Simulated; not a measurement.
## Questions on the electronic state of Sn7RuO16

We look at Sn7RuO16: a cell of a measured crystal with one cation replaced (not relaxed), with 24 atoms per cell. One Sn of COD entry 1000062 is replaced by Ru, with no charge compensation. Forces or pressure are large, so the cell is far from its computed equilibrium.

```yaml
crystal:
  lattice:
    - [4.73800, 0.00000, 0.00000]
    - [0.00000, 9.47600, 0.00000]
    - [0.00000, 0.00000, 6.37300]
  atoms:
    - { symbol: Sn, position: [0.00000, 0.00000, 0.00000] }
    - { symbol: Sn, position: [0.00000, 0.00000, 0.50000] }
    - { symbol: Sn, position: [0.00000, 0.50000, 0.00000] }
    - { symbol: Sn, position: [0.00000, 0.50000, 0.50000] }
    - { symbol: Sn, position: [0.50000, 0.25000, 0.25000] }
    - { symbol: Ru, position: [0.50000, 0.25000, 0.75000] }
    - { symbol: Sn, position: [0.50000, 0.75000, 0.25000] }
    - { symbol: Sn, position: [0.50000, 0.75000, 0.75000] }
    - { symbol: O, position: [0.30710, 0.15355, 0.00000] }
    - { symbol: O, position: [0.30710, 0.15355, 0.50000] }
    - { symbol: O, position: [0.30710, 0.65355, 0.00000] }
    - { symbol: O, position: [0.30710, 0.65355, 0.50000] }
    - { symbol: O, position: [0.19290, 0.40355, 0.25000] }
    - { symbol: O, position: [0.19290, 0.40355, 0.75000] }
    - { symbol: O, position: [0.19290, 0.90355, 0.25000] }
    - { symbol: O, position: [0.19290, 0.90355, 0.75000] }
    - { symbol: O, position: [0.69290, 0.34645, 0.00000] }
    - { symbol: O, position: [0.69290, 0.34645, 0.50000] }
    - { symbol: O, position: [0.69290, 0.84645, 0.00000] }
    - { symbol: O, position: [0.69290, 0.84645, 0.50000] }
    - { symbol: O, position: [0.80710, 0.09645, 0.25000] }
    - { symbol: O, position: [0.80710, 0.09645, 0.75000] }
    - { symbol: O, position: [0.80710, 0.59645, 0.25000] }
    - { symbol: O, position: [0.80710, 0.59645, 0.75000] }
```

Site labels below count the atoms in this order, from 1.

Computed with DFT, PBE+U, PAW, plane waves, scalar-relativistic in a development build ahead of 0.2.0.

```
Hubbard term (Dudarev form) : U − J = 1.4 eV on Ru d, on Löwdin-orthonormalised all-electron atomic orbitals
Plane-wave cutoff           : 420 eV
k-point mesh                : 2×1×2 (Γ-centred)
Occupations                 : Gaussian smearing, 0.02 eV
```

Moments by site are taken inside atomic spheres; the rest lies between them.

A static U favours moments and orbital order; the result depends on U and need not be the measured state. With one magnetic atom in the cell its copies can only be parallel; orders in a larger cell may lie lower.

The mesh is coarse, so energy differences (and at times their sign) aren't converged.

The order of the states may change once the cell relaxes. Only collinear orders within this cell were tried; the true ground state may need a larger cell.

In a plain SCF nothing is tried after convergence.

Q: Predict the lowest-energy solution among 12 converged runs.

A: Spin-polarised, site moments Ru6 1.18 μB, total 2.00 μB per cell, a gap of 1.09 eV on the k-mesh.

Q: What is the energy gained by magnetism, per atom?

A: 29.3 meV/atom (0.70 eV per cell); the unpolarised solution has no gap on the mesh and a pressure of 7.8 GPa against 7.8 GPa.

Q: Which atoms feel the largest force in the lowest state, and how large is it?

A: O14, O22: 1.74 eV/Å.

The run was started with:
```sh
dft run input.yaml --threads 4 --pin off --max-ram 9216MiB --backend cpu --events-out ev --progress --plain --runs-dir out
```

Machine: 4 threads of Arm Neoverse V2 (shared host).

Q: Estimate the wall time and peak memory of the run “whole orbital fillings typed, random choice 2 of orbitals (Ru6 5 up 1 down), symmetry off, plain SCF [spin density started apart from these, at Ru6 0.20 μB]” on this machine.

A: 12 s, 1.1 GiB (16 iterations, 4 k-points after symmetry).
